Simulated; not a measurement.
# VN: levels of theory, part 2 of 4

The task, for VN: compare levels of theory.

DFT PBE, scalar-relativistic, plane waves, PAW, and further levels as typed in the inputs.

## Step 3: Relaxing cell and atoms: LDA

input.yaml, as its differences from that of step 2:

```diff
@@ -15,3 +15,3 @@
 hamiltonian:
-  xc: pbe
+  xc: lda
 kpoints:
```

Launch:

```bash
$ dft run input.yaml --threads 2 --pin off --max-ram 14336MiB --backend cpu --events-out ev --progress --plain --runs-dir out
```

Log:

```text
Warning: RAYON_NUM_THREADS=2 ignored (pool sized by the plan → 2); use --threads N
Engine: dft, x86_64-unknown-linux-gnu
Pseudopotentials: kind: paw
Pseudopotential: V, paw, valence charge 13, recommended cutoff 420 eV (normal), V.paw
Pseudopotential: N, paw, valence charge 5, recommended cutoff 420 eV (normal), N.paw
Functional definition: SPW92
  exchange = slater_x
  correlation = pw_c
Crystal: 2 atoms, lattice volume = 17.611 Å³
Basis set: ecut = 420 eV, 331 PW (Γ)
Bands: 13, of which v1, the nominal top of the filled ones, is band 9 counted from 1 (8 counted from 0)
Symmetry: 48 space group operations
Space group: Fm-3m (ITA 225), of the structure as read, at distance tolerance 2.6e-5 Å
k-points: 145 of 4096
Non-local potential: V, projectors of the file, l = 0: 3, l = 1: 2, l = 2: 3, l = 3: 1
Non-local potential: N, projectors of the file, l = 0: 2, l = 1: 2, l = 2: 1
PAW form: soft (Blöchl's): semilocal exchange-correlation on the pseudo side does not see the compensation charge
PAW frozen core: V, regenerated for the run's functional, and the local potential with it (the file was generated under x = pbe(κ = 0.804, μ = 0.2195149727645171), c = pbe(β = 0.06672455060314922))
PAW frozen core: N, regenerated for the run's functional, and the local potential with it (the file was generated under x = pbe(κ = 0.804, μ = 0.2195149727645171), c = pbe(β = 0.06672455060314922))
PAW one-centre angular grid: V, 590 points (default); XC on 64 Gauss nodes
PAW one-centre angular grid: N, 110 points (default); XC on 64 Gauss nodes
Initial density: superposition of atomic densities (neutral atoms: chi_scale 0, normalization atom), corrected by the library's trained network
Initial wavefunctions: pseudopotential atomic-orbital guess
Functional: x = slater, c = lda
SCF iter   1: F=—  HF=-3236.727307 eV  |F-HF|=—  |Δ(HF+E_count)|=         —  Δρ=1.26e-2  dr2=2.78e-2  ethr=1.77e-3  ⟨swp⟩=4.4  Hψ=19582  notcnv=0
automatic band count: the SCF goes on with 17 bands, as 13 were too few: the levels above may hold too much charge
preconditioner: auto → none  [metal: Δε(μ)=0.040 eV  Ē_g=14.536 eV  σ=0.100 eV  W_gap=0.22  n_scr=8 (ndim 8)  ℏωp=28.0 eV  f_vac=0.000  D(μ)=1.59/eV (n_scr^D=14)  sad-step TF]
SCF iter   2: F=—  HF=-3236.723845 eV  |F-HF|=—  |Δ(HF+E_count)|=   3.46e-3  Δρ=8.88e-3  dr2=1.56e-2  ethr=1.54e-4  ⟨swp⟩=1.2  Hψ=3660  notcnv=0
SCF iter   3: F=—  HF=-3236.720801 eV  |F-HF|=—  |Δ(HF+E_count)|=   3.04e-3  Δρ=1.36e-3  dr2=3.91e-4  ethr=8.66e-5  ⟨swp⟩=1.4  Hψ=2177  notcnv=0  defer=2
SCF iter   4: F=—  HF=-3236.720731 eV  |F-HF|=—  |Δ(HF+E_count)|=   6.98e-5  Δρ=1.62e-4  dr2=2.91e-6  ethr=2.17e-6  ⟨swp⟩=1.7  Hψ=2319  notcnv=0  defer=3
SCF iter   5: F=—  HF=-3236.720729 eV  |F-HF|=—  |Δ(HF+E_count)|=   1.98e-6  Δρ=6.97e-6  dr2=6.65e-9  ethr=1.62e-8  ⟨swp⟩=2.3  Hψ=2731  notcnv=0  defer=3
SCF iter   6: F=-3236.720729 eV  HF=-3236.720729 eV  |F-HF|=3.18e-11  |Δ(HF+E_count)|=   2.53e-9  Δρ=1.01e-6  dr2=9.19e-11  ethr=3.70e-11  ⟨swp⟩=4.2  Hψ=9468  notcnv=0
SCF 1 converged in 6 iterations: F = -3236.720729 eV  dr2 = 9.19e-11
relax step   1: F+E_penalty+E_count = -3236.72072898 eV  Δ(F+E_penalty+E_count) = +0.000e0 eV  max|allowed force component| = 3.353e-30 eV/Å  Δτ_max = 0.0000 Å  P = -20.609 GPa  Ω = 17.611 Å³  (6 SCF iters, dr2 threshold 1.00e-7 eV, accepted)
Crystal: 2 atoms, lattice volume = 16.837 Å³
Bands: 17, of which v1, the nominal top of the filled ones, is band 9 counted from 1 (8 counted from 0)
Initial density: handed on by an earlier stage of this run
Initial wavefunctions: those handed on with the density
iter 1 solved again at ethr=1.38e-4 eV; its pass at ethr=3.10e-3 eV (dr2=2.48e-2 eV) is discarded
SCF iter   1: F=—  HF=-3236.795778 eV  |F-HF|=—  |Δ(HF+E_count)|=         —  Δρ=1.16e-2  dr2=2.40e-2  ethr=1.38e-4  ⟨swp⟩=1.1  Hψ=13529  notcnv=0
preconditioner: auto → none  [metal: Δε(μ)=0.031 eV  Ē_g=15.130 eV  σ=0.100 eV  W_gap=0.17  n_scr=8 (ndim 8)  ℏωp=28.6 eV  f_vac=0.000  D(μ)=1.55/eV (n_scr^D=14)]
SCF iter   2: F=—  HF=-3236.792369 eV  |F-HF|=—  |Δ(HF+E_count)|=   3.41e-3  Δρ=5.27e-3  dr2=5.33e-3  ethr=1.34e-4  ⟨swp⟩=1.0  Hψ=2465  notcnv=0
SCF iter   3: F=—  HF=-3236.791464 eV  |F-HF|=—  |Δ(HF+E_count)|=   9.06e-4  Δρ=4.29e-4  dr2=2.30e-5  ethr=2.96e-5  ⟨swp⟩=1.0  Hψ=2465  notcnv=0
SCF iter   4: F=—  HF=-3236.791458 eV  |F-HF|=—  |Δ(HF+E_count)|=   6.02e-6  Δρ=1.01e-4  dr2=7.66e-7  ethr=1.28e-7  ⟨swp⟩=2.5  Hψ=3455  notcnv=0
iter 5 did not close the SCF: its close was put off for the readings that it lacked (scf_convergence_deferred on its scf_iter line)
SCF iter   5: F=-3236.791458 eV  HF=-3236.791458 eV  |F-HF|=6.76e-10  |Δ(HF+E_count)|=   1.35e-7  Δρ=4.32e-6  dr2=5.64e-10  ethr=4.26e-9  ⟨swp⟩=1.3  Hψ=2659  notcnv=0
SCF iter   6: F=-3236.791458 eV  HF=-3236.791458 eV  |F-HF|=3.87e-11  |Δ(HF+E_count)|=   1.13e-9  Δρ=7.63e-7  dr2=2.19e-11  ethr=3.13e-12  ⟨swp⟩=1.1  Hψ=7066  notcnv=0
SCF 2 converged in 6 iterations: F = -3236.791458 eV  dr2 = 2.19e-11
relax step   2: F+E_penalty+E_count = -3236.79145757 eV  Δ(F+E_penalty+E_count) = -7.073e-2 eV  max|allowed force component| = 3.270e-30 eV/Å  Δτ_max = 0.0000 Å  P = -6.644 GPa  Ω = 16.837 Å³  energy of the carried Pulay correction = +3.532e-3 eV  (6 SCF iters, dr2 threshold 2.00e-7 eV, accepted)
Crystal: 2 atoms, lattice volume = 16.492 Å³
iter 1 solved again at ethr=3.06e-5 eV; its pass at ethr=3.10e-3 eV (dr2=5.51e-3 eV) is discarded
SCF iter   1: F=—  HF=-3236.800566 eV  |F-HF|=—  |Δ(HF+E_count)|=         —  Δρ=5.58e-3  dr2=5.41e-3  ethr=3.06e-5  ⟨swp⟩=1.0  Hψ=12291  notcnv=0
preconditioner: auto → none  [metal: Δε(μ)=0.039 eV  Ē_g=15.353 eV  σ=0.100 eV  W_gap=0.21  n_scr=8 (ndim 8)  ℏωp=28.9 eV  f_vac=0.000  D(μ)=1.48/eV (n_scr^D=14)]
SCF iter   2: F=—  HF=-3236.799790 eV  |F-HF|=—  |Δ(HF+E_count)|=   7.76e-4  Δρ=2.53e-3  dr2=1.20e-3  ethr=3.00e-5  ⟨swp⟩=1.0  Hψ=2465  notcnv=0
SCF iter   3: F=—  HF=-3236.799583 eV  |F-HF|=—  |Δ(HF+E_count)|=   2.07e-4  Δρ=2.22e-4  dr2=6.57e-6  ethr=6.64e-6  ⟨swp⟩=1.0  Hψ=2465  notcnv=0
SCF iter   4: F=—  HF=-3236.799577 eV  |F-HF|=—  |Δ(HF+E_count)|=   5.47e-6  Δρ=5.04e-5  dr2=2.25e-7  ethr=3.65e-8  ⟨swp⟩=2.7  Hψ=3219  notcnv=0
iter 5 did not close the SCF: its close was put off for the readings that it lacked (scf_convergence_deferred on its scf_iter line)
SCF iter   5: F=-3236.799577 eV  HF=-3236.799577 eV  |F-HF|=3.30e-10  |Δ(HF+E_count)|=   4.11e-8  Δρ=3.45e-6  dr2=9.89e-10  ethr=1.25e-9  ⟨swp⟩=1.3  Hψ=2579  notcnv=0
SCF iter   6: F=-3236.799577 eV  HF=-3236.799577 eV  |F-HF|=3.64e-12  |Δ(HF+E_count)|=  2.17e-10  Δρ=5.51e-7  dr2=2.58e-11  ethr=5.49e-12  ⟨swp⟩=1.0  Hψ=6917  notcnv=0
SCF 3 converged in 6 iterations: F = -3236.799577 eV  dr2 = 2.58e-11
relax step   3: F+E_penalty+E_count = -3236.79957720 eV  Δ(F+E_penalty+E_count) = -8.120e-3 eV  max|allowed force component| = 4.437e-30 eV/Å  Δτ_max = 0.0000 Å  P = +0.743 GPa  Ω = 16.492 Å³  energy of the carried Pulay correction = +5.158e-3 eV  (6 SCF iters, dr2 threshold 2.00e-7 eV, accepted)
Crystal: 2 atoms, lattice volume = 16.526 Å³
iter 1 solved again at ethr=3.12e-7 eV; its pass at ethr=3.10e-3 eV (dr2=5.61e-5 eV) is discarded
SCF iter   1: F=—  HF=-3236.799502 eV  |F-HF|=—  |Δ(HF+E_count)|=         —  Δρ=5.66e-4  dr2=5.59e-5  ethr=3.12e-7  ⟨swp⟩=1.0  Hψ=11110  notcnv=0
preconditioner: auto → none  [metal: Δε(μ)=0.025 eV  Ē_g=15.308 eV  σ=0.100 eV  W_gap=0.14  n_scr=8 (ndim 8)  ℏωp=28.9 eV  f_vac=0.000  D(μ)=1.46/eV (n_scr^D=14)]
SCF iter   2: F=—  HF=-3236.799494 eV  |F-HF|=—  |Δ(HF+E_count)|=   8.02e-6  Δρ=2.58e-4  dr2=1.25e-5  ethr=3.11e-7  ⟨swp⟩=1.0  Hψ=2465  notcnv=0
iter 3 did not close the SCF: its close was put off for the readings that it lacked (scf_convergence_deferred on its scf_iter line)
SCF iter   3: F=-3236.799492 eV  HF=-3236.799492 eV  |F-HF|=5.47e-8  |Δ(HF+E_count)|=   2.14e-6  Δρ=2.29e-5  dr2=7.20e-8  ethr=6.92e-8  ⟨swp⟩=1.0  Hψ=2465  notcnv=0
iter 4 did not close the SCF: its close was put off for the readings that it lacked (scf_convergence_deferred on its scf_iter line)
SCF iter   4: F=-3236.799492 eV  HF=-3236.799492 eV  |F-HF|=1.51e-9  |Δ(HF+E_count)|=   2.14e-8  Δρ=5.14e-6  dr2=2.38e-9  ethr=4.00e-10  ⟨swp⟩=2.7  Hψ=3131  notcnv=0
iter 5 did not close the SCF: its close was put off for the readings that it lacked (scf_convergence_deferred on its scf_iter line)
SCF iter   5: F=-3236.799492 eV  HF=-3236.799492 eV  |F-HF|=2.27e-12  |Δ(HF+E_count)|=  4.24e-10  Δρ=3.46e-7  dr2=1.03e-11  ethr=1.32e-11  ⟨swp⟩=1.3  Hψ=2580  notcnv=0
SCF iter   6: F=-3236.799492 eV  HF=-3236.799492 eV  |F-HF|=9.09e-13  |Δ(HF+E_count)|=  3.64e-12  Δρ=6.24e-8  dr2=3.69e-13  ethr=1.00e-12  ⟨swp⟩=1.0  Hψ=5512  notcnv=0
SCF 4 converged in 6 iterations: F = -3236.799492 eV  dr2 = 3.69e-13
relax step   4: F+E_penalty+E_count = -3236.79949175 eV  Δ(F+E_penalty+E_count) = +8.545e-5 eV  max|allowed force component| = 4.930e-30 eV/Å  Δτ_max = 0.0000 Å  P = -0.022 GPa  Ω = 16.526 Å³  energy of the carried Pulay correction = +4.996e-3 eV  (6 SCF iters, dr2 threshold 2.00e-7 eV, accepted)
Crystal: 2 atoms, lattice volume = 16.525 Å³
iter 1 solved again at ethr=2.58e-10 eV; its pass at ethr=3.10e-3 eV (dr2=4.65e-8 eV) is discarded
SCF iter   1: F=—  HF=-3236.799497 eV  |F-HF|=—  |Δ(HF+E_count)|=         —  Δρ=1.63e-5  dr2=4.63e-8  ethr=2.58e-10  ⟨swp⟩=1.0  Hψ=11117  notcnv=0
preconditioner: auto → none  [metal: Δε(μ)=0.023 eV  Ē_g=15.311 eV  σ=0.100 eV  W_gap=0.13  n_scr=8 (ndim 8)  ℏωp=28.9 eV  f_vac=0.000  D(μ)=1.46/eV (n_scr^D=14)]
SCF iter   2: F=—  HF=-3236.799496 eV  |F-HF|=—  |Δ(HF+E_count)|=   6.65e-9  Δρ=7.42e-6  dr2=1.03e-8  ethr=2.57e-10  ⟨swp⟩=1.0  Hψ=2465  notcnv=0
iter 3 did not close the SCF: its close was put off for the readings that it lacked (scf_convergence_deferred on its scf_iter line)
SCF iter   3: F=-3236.799496 eV  HF=-3236.799496 eV  |F-HF|=4.55e-11  |Δ(HF+E_count)|=   1.77e-9  Δρ=6.60e-7  dr2=5.96e-11  ethr=5.73e-11  ⟨swp⟩=1.0  Hψ=2465  notcnv=0
iter 4 did not close the SCF: its close was put off for the readings that it lacked (scf_convergence_deferred on its scf_iter line)
SCF iter   4: F=-3236.799496 eV  HF=-3236.799496 eV  |F-HF|=4.55e-13  |Δ(HF+E_count)|=  1.82e-11  Δρ=1.49e-7  dr2=2.07e-12  ethr=1.00e-12  ⟨swp⟩=1.1  Hψ=2483  notcnv=0
iter 5 did not close the SCF: its close was put off for the readings that it lacked (scf_convergence_deferred on its scf_iter line)
SCF iter   5: F=-3236.799496 eV  HF=-3236.799496 eV  |F-HF|=4.55e-13  |Δ(HF+E_count)|=  4.55e-13  Δρ=1.43e-8  dr2=2.50e-14  ethr=1.00e-12  ⟨swp⟩=1.0  Hψ=2465  notcnv=0
iter 6 did not close the SCF: its close was put off for the readings that it lacked (scf_convergence_deferred on its scf_iter line)
SCF iter   6: F=-3236.799496 eV  HF=-3236.799496 eV  |F-HF|=0.00e0  |Δ(HF+E_count)|=    0.00e0  Δρ=3.34e-9  dr2=1.36e-15  ethr=1.00e-12  ⟨swp⟩=1.0  Hψ=2465  notcnv=0
SCF iter   7: F=-3236.799496 eV  HF=-3236.799496 eV  |F-HF|=0.00e0  |Δ(HF+E_count)|=  4.55e-13  Δρ=2.99e-10  dr2=4.84e-18  ethr=1.00e-12  ⟨swp⟩=1.0  Hψ=5510  notcnv=0
SCF 5 converged in 7 iterations: F = -3236.799496 eV  dr2 = 4.84e-18
relax step   5: F+E_penalty+E_count = -3236.79949649 eV  Δ(F+E_penalty+E_count) = -4.741e-6 eV  max|allowed force component| = 4.076e-30 eV/Å  Δτ_max = 0.0000 Å  P = -0.000 GPa  Ω = 16.525 Å³  energy of the carried Pulay correction = +5.001e-3 eV  (7 SCF iters, dr2 threshold 1.22e-9 eV, accepted)
Initial wavefunctions: pseudopotential atomic-orbital guess (no wavefunctions were taken with the density)
iter 1 solved again at ethr=2.19e-8 eV; its pass at ethr=3.10e-3 eV (dr2=3.95e-6 eV) is discarded
SCF iter   1: F=—  HF=-3236.795844 eV  |F-HF|=—  |Δ(HF+E_count)|=         —  Δρ=3.90e-4  dr2=4.06e-6  ethr=2.19e-8  ⟨swp⟩=2.2  Hψ=15854  notcnv=0
SCF iter   2: F=—  HF=-3236.795848 eV  |F-HF|=—  |Δ(HF+E_count)|=   4.01e-6  Δρ=1.83e-4  dr2=7.03e-7  ethr=2.19e-8  ⟨swp⟩=2.0  Hψ=3098  notcnv=0
SCF iter   3: F=—  HF=-3236.795845 eV  |F-HF|=—  |Δ(HF+E_count)|=   2.49e-6  Δρ=1.86e-5  dr2=1.09e-8  ethr=3.90e-9  ⟨swp⟩=2.6  Hψ=3166  notcnv=0
SCF iter   4: F=—  HF=-3236.795845 eV  |F-HF|=—  |Δ(HF+E_count)|=   4.35e-9  Δρ=2.83e-6  dr2=3.37e-10  ethr=6.03e-11  ⟨swp⟩=2.7  Hψ=3835  notcnv=0
iter 5 did not close the SCF: its close was put off for the readings that it lacked (scf_convergence_deferred on its scf_iter line)
SCF iter   5: F=-3236.795845 eV  HF=-3236.795845 eV  |F-HF|=4.55e-13  |Δ(HF+E_count)|=  9.41e-11  Δρ=1.54e-7  dr2=1.09e-12  ethr=1.87e-12  ⟨swp⟩=2.0  Hψ=3110  notcnv=0
SCF iter   6: F=-3236.795845 eV  HF=-3236.795845 eV  |F-HF|=0.00e0  |Δ(HF+E_count)|=  4.55e-13  Δρ=8.10e-9  dr2=6.00e-15  ethr=1.00e-12  ⟨swp⟩=3.0  Hψ=7485  notcnv=0
SCF 6 converged in 6 iterations: F = -3236.795845 eV  dr2 = 6.00e-15
relax step   6: F+E_penalty+E_count = -3236.79584542 eV  Δ(F+E_penalty+E_count) = +3.651e-3 eV  max|allowed force component| = 2.367e-30 eV/Å  Δτ_max = 0.0000 Å  P = -0.370 GPa  Ω = 16.525 Å³  stress off target by 3.70e-1 GPa  SCF on the basis re-selected at this cell (its energy is not comparable with the rows above)  (6 SCF iters)
basis re-selected at this cell: Δ(F+E_penalty+E_count) = +3.651e-3 eV, ΔP = -0.370 GPa vs the last step (what re-selecting the basis moved, of the pressure what is left beyond the Pulay correction that the steps carried, after the strain that the cell walked since its last selection, with what the two solves' SCF thresholds leave and, on support functions, any second-order correction that the steps lacked; it is no measure of the basis error at this ecutwfc). This SCF's stress stands 3.70e-1 GPa from its target on what of the cell is left free (relax.cell.stress_tol is 2.00e-2 GPa) and its largest allowed force component is 2.37e-30 eV/Å (relax.f_tol is 5.00e-3 eV/Å): not within both, so this SCF does not close the relaxation
Crystal: 2 atoms, lattice volume = 16.509 Å³
iter 1 solved again at ethr=7.39e-8 eV; its pass at ethr=3.10e-3 eV (dr2=1.33e-5 eV) is discarded
SCF iter   1: F=—  HF=-3236.795945 eV  |F-HF|=—  |Δ(HF+E_count)|=         —  Δρ=2.76e-4  dr2=1.32e-5  ethr=7.39e-8  ⟨swp⟩=1.0  Hψ=11099  notcnv=0
preconditioner: auto → none  [metal: Δε(μ)=0.022 eV  Ē_g=15.324 eV  σ=0.100 eV  W_gap=0.12  n_scr=8 (ndim 8)  ℏωp=28.9 eV  f_vac=0.000  D(μ)=1.46/eV (n_scr^D=14)]
SCF iter   2: F=—  HF=-3236.795943 eV  |F-HF|=—  |Δ(HF+E_count)|=   1.90e-6  Δρ=1.26e-4  dr2=2.95e-6  ethr=7.34e-8  ⟨swp⟩=1.0  Hψ=2465  notcnv=0
iter 3 did not close the SCF: its close was put off for the readings that it lacked (scf_convergence_deferred on its scf_iter line)
SCF iter   3: F=-3236.795942 eV  HF=-3236.795942 eV  |F-HF|=1.27e-8  |Δ(HF+E_count)|=   5.08e-7  Δρ=1.11e-5  dr2=1.67e-8  ethr=1.64e-8  ⟨swp⟩=1.0  Hψ=2465  notcnv=0
iter 4 did not close the SCF: its close was put off for the readings that it lacked (scf_convergence_deferred on its scf_iter line)
SCF iter   4: F=-3236.795942 eV  HF=-3236.795942 eV  |F-HF|=3.52e-10  |Δ(HF+E_count)|=   4.92e-9  Δρ=2.49e-6  dr2=5.56e-10  ethr=9.30e-11  ⟨swp⟩=2.7  Hψ=3141  notcnv=0
iter 5 did not close the SCF: its close was put off for the readings that it lacked (scf_convergence_deferred on its scf_iter line)
SCF iter   5: F=-3236.795942 eV  HF=-3236.795942 eV  |F-HF|=2.73e-12  |Δ(HF+E_count)|=  1.13e-10  Δρ=1.66e-7  dr2=2.37e-12  ethr=3.09e-12  ⟨swp⟩=1.3  Hψ=2578  notcnv=0
SCF iter   6: F=-3236.795942 eV  HF=-3236.795942 eV  |F-HF|=9.09e-13  |Δ(HF+E_count)|=  9.09e-13  Δρ=2.96e-8  dr2=8.03e-14  ethr=1.00e-12  ⟨swp⟩=1.0  Hψ=5510  notcnv=0
SCF 7 converged in 6 iterations: F = -3236.795942 eV  dr2 = 8.03e-14
relax step   7: F+E_penalty+E_count = -3236.79594245 eV  Δ(F+E_penalty+E_count) = -9.702e-5 eV  max|allowed force component| = 1.512e-30 eV/Å  Δτ_max = 0.0000 Å  P = +0.001 GPa  Ω = 16.509 Å³  energy of the carried Pulay correction = +7.794e-5 eV  (6 SCF iters, dr2 threshold 2.00e-7 eV, accepted)
iter 1 solved again at ethr=4.52e-10 eV; its pass at ethr=3.10e-3 eV (dr2=8.14e-8 eV) is discarded
SCF iter   1: F=—  HF=-3236.795869 eV  |F-HF|=—  |Δ(HF+E_count)|=         —  Δρ=7.06e-6  dr2=1.44e-9  ethr=4.52e-10  ⟨swp⟩=3.0  Hψ=17394  notcnv=0
preconditioner: auto → none  [metal: Δε(μ)=0.023 eV  Ē_g=15.323 eV  σ=0.100 eV  W_gap=0.13  n_scr=8 (ndim 8)  ℏωp=28.9 eV  f_vac=0.000  D(μ)=1.46/eV (n_scr^D=14)]
SCF iter   2: F=—  HF=-3236.795869 eV  |F-HF|=—  |Δ(HF+E_count)|=  8.19e-11  Δρ=3.28e-6  dr2=2.40e-10  ethr=8.02e-12  ⟨swp⟩=2.1  Hψ=3049  notcnv=0
iter 3 did not close the SCF: its close was put off for the readings that it lacked (scf_convergence_deferred on its scf_iter line)
SCF iter   3: F=-3236.795869 eV  HF=-3236.795869 eV  |F-HF|=4.55e-13  |Δ(HF+E_count)|=  1.29e-10  Δρ=3.37e-7  dr2=3.18e-12  ethr=1.33e-12  ⟨swp⟩=2.6  Hψ=3152  notcnv=0
iter 4 did not close the SCF: its close was put off for the readings that it lacked (scf_convergence_deferred on its scf_iter line)
SCF iter   4: F=-3236.795869 eV  HF=-3236.795869 eV  |F-HF|=4.55e-13  |Δ(HF+E_count)|=  2.27e-12  Δρ=4.64e-8  dr2=9.37e-14  ethr=1.00e-12  ⟨swp⟩=1.0  Hψ=2465  notcnv=0
iter 5 did not close the SCF: its close was put off for the readings that it lacked (scf_convergence_deferred on its scf_iter line)
SCF iter   5: F=-3236.795869 eV  HF=-3236.795869 eV  |F-HF|=9.09e-13  |Δ(HF+E_count)|=  4.55e-13  Δρ=3.20e-9  dr2=7.29e-16  ethr=1.00e-12  ⟨swp⟩=1.0  Hψ=2465  notcnv=0
iter 6 did not close the SCF: its close was put off for the readings that it lacked (scf_convergence_deferred on its scf_iter line)
SCF iter   6: F=-3236.795869 eV  HF=-3236.795869 eV  |F-HF|=4.55e-13  |Δ(HF+E_count)|=  9.09e-13  Δρ=8.11e-10  dr2=9.03e-17  ethr=1.00e-12  ⟨swp⟩=1.0  Hψ=2465  notcnv=0
SCF iter   7: F=-3236.795869 eV  HF=-3236.795869 eV  |F-HF|=4.55e-13  |Δ(HF+E_count)|=  4.55e-13  Δρ=1.42e-10  dr2=2.81e-18  ethr=1.00e-12  ⟨swp⟩=1.5  Hψ=5613  notcnv=0
SCF 8 converged in 7 iterations: F = -3236.795869 eV  dr2 = 2.81e-18
relax step   8: F+E_penalty+E_count = -3236.79586935 eV  Δ(F+E_penalty+E_count) = +7.309e-5 eV  max|allowed force component| = 4.404e-30 eV/Å  Δτ_max = 0.0000 Å  P = -0.003 GPa  Ω = 16.509 Å³  stress off target by 2.86e-3 GPa  SCF on the basis re-selected at this cell (its energy is not comparable with the rows above)  (7 SCF iters)
basis re-selected at this cell: Δ(F+E_penalty+E_count) = +7.309e-5 eV, ΔP = -0.004 GPa vs the last step (what re-selecting the basis moved, of the pressure what is left beyond the Pulay correction that the steps carried, after the strain that the cell walked since its last selection, with what the two solves' SCF thresholds leave and, on support functions, any second-order correction that the steps lacked; it is no measure of the basis error at this ecutwfc). This SCF's stress stands 2.86e-3 GPa from its target on what of the cell is left free (relax.cell.stress_tol is 2.00e-2 GPa) and its largest allowed force component is 4.40e-30 eV/Å (relax.f_tol is 5.00e-3 eV/Å): within both
SCF converged after 7 iterations
Free energy (F): -3236.795869 eV
Harris-Foulkes:  -3236.795869 eV  (|F-HF|=4.55e-13)
Internal energy: -3236.788584 eV  (E = F + TS)
E sigma→0 (E₀):  -3236.792227 eV
Entropy (-TS):   -0.007285 eV (-3.643 meV/atom)
Fermi energy:    19.429061 eV
--- Per-component energies (eV) ---
  E_band       = -85.494831
  E_kinetic    = 472.309884
  E_local      = -913.568706  (includes V_loc(G=0)·N_el)
  E_nonlocal   = 4.772209
  E_hartree    = 406.525297
  E_xc         = -191.023728
  E_vxc        = -243.808555  (∫ρ·V_xc dr)
  E_paw        = -1179.504977  (= ΣΔE_a)
  E_vpaw       = -218.250596  (= ΣTr[D̂ρ^β])
  E_aug_tail   = 0.000338  (compensation charges beyond the density's cutoff)
  E_ewald      = -1836.725095
  E_core_change = 0.426194  (= ΣΔE_core)
  E_smearing   = -0.007285  (= −TS)
  E_closure    = 0.000000  (closes the sum)
  Σ components = -3236.795869   (vs F -3236.795869, Δ=0.00e0)
--- Forces (eV/Å), atoms counted from 1 ---
  atom   1  V     -0.00000000     0.00000000    -0.00000000
  atom   2  N      0.00000000    -0.00000000     0.00000000
  max |Σ_I F_I| component: 6.97e-30 eV/Å
--- Stress (GPa, compression-positive) ---
       -0.002856       0.000000      -0.000000
        0.000000      -0.002856       0.000000
       -0.000000       0.000000      -0.002856
  P = ⅓ Tr σ = -0.0029 GPa (-0.029 kbar)
--- Band table (eV; the first three rows and the last of 145) ---
  k-point 0: bands = ["-45.3805", "-19.2971", "-19.2971", "-19.2971", "1.1998", "17.0760", "17.0760", "17.0760", "17.7106", "17.7106", "17.7106", "18.8516", "18.8516", "26.1653", "33.5733", "39.8795", "39.8795"]
  k-point 1: bands = ["-45.3767", "-19.3223", "-19.2993", "-19.2993", "1.2886", "16.4261", "16.5443", "16.5443", "17.8618", "17.8618", "18.1402", "19.3649", "19.3649", "26.3641", "33.5835", "39.7877", "39.7877"]
  k-point 2: bands = ["-45.3658", "-19.3935", "-19.3055", "-19.3055", "1.5478", "15.3691", "15.7024", "15.7024", "18.1015", "18.1015", "18.6160", "20.3522", "20.3522", "26.8745", "33.5080", "39.4493", "39.4493"]
  k-point 144: bands = ["-45.2466", "-19.6713", "-19.6713", "-19.5198", "3.6035", "12.9034", "12.9034", "13.0891", "19.5526", "19.5526", "20.7677", "21.8751", "22.5101", "32.0874", "32.0874", "33.2676", "37.1297"]
--- Relaxed structure (6 steps of the walk, 6 accepted, 2 SCFs on fresh bases) ---
  F+E_penalty+E_count = -3236.79586935 eV   max|allowed force component| = 4.404e-30 eV/Å   (the final SCF, on the basis selected at the relaxed cell)
  cell:  # Å, volume = 16.5086 Å³
    - [1.7833802115134564e-33, 2.020972699692571, 2.020972699692571]
    - [2.020972699692571, 1.4139657391285265e-33, 2.020972699692571]
    - [2.020972699692571, 2.020972699692571, -1.146458707401508e-34]
  atoms:
    - { symbol: V, position: [5.829085788073704e-36, -6.800600086077811e-36, -6.800600086102427e-36] }
    - { symbol: N, position: [0.5, 0.5, 0.5] }
```

Run time: 6.5 s. Hardware: 2 threads of Intel Xeon 6975P-C (Granite Rapids), shared host; peak memory 0.4 GiB.

Step by step:

```csv
step,energy from step 1 (eV/cell),largest force component (eV/Å),pressure (GPa),volume (Å³)
1,0.0000,0.0000,-20.61,17.61
2,-0.0707,0.0000,-6.64,16.84
3,-0.0788,0.0000,0.74,16.49
4,-0.0788,0.0000,-0.02,16.53
5,-0.0788,0.0000,0.00,16.53
6,-0.0751,0.0000,-0.37,16.53
7,-0.0752,0.0000,0.00,16.51
8,-0.0751,0.0000,0.00,16.51
```

Step 1 is the start. Steps 6, 8 each repeat the geometry before them on a plane-wave basis chosen anew, so the energy can jump there without any move.

Lengths and angles in the start's conventional setting:

|  | before | after | change |
| --- | --- | --- | --- |
| a (Å) | 4.130 | 4.042 | -2.1 % |
| b (Å) | 4.130 | 4.042 | -2.1 % |
| c (Å) | 4.130 | 4.042 | -2.1 % |
| volume (Å³/atom) | 8.81 | 8.25 | -6.3 % |
| shortest distance (Å) | 2.065 | 2.021 | -2.1 % |
| space group (0.01 Å) | Fm-3m | Fm-3m | same |

Forces and stress were held to the start's 48 operations: a distortion of lower symmetry was not tested.

(Part 2 of 4 ends here.)
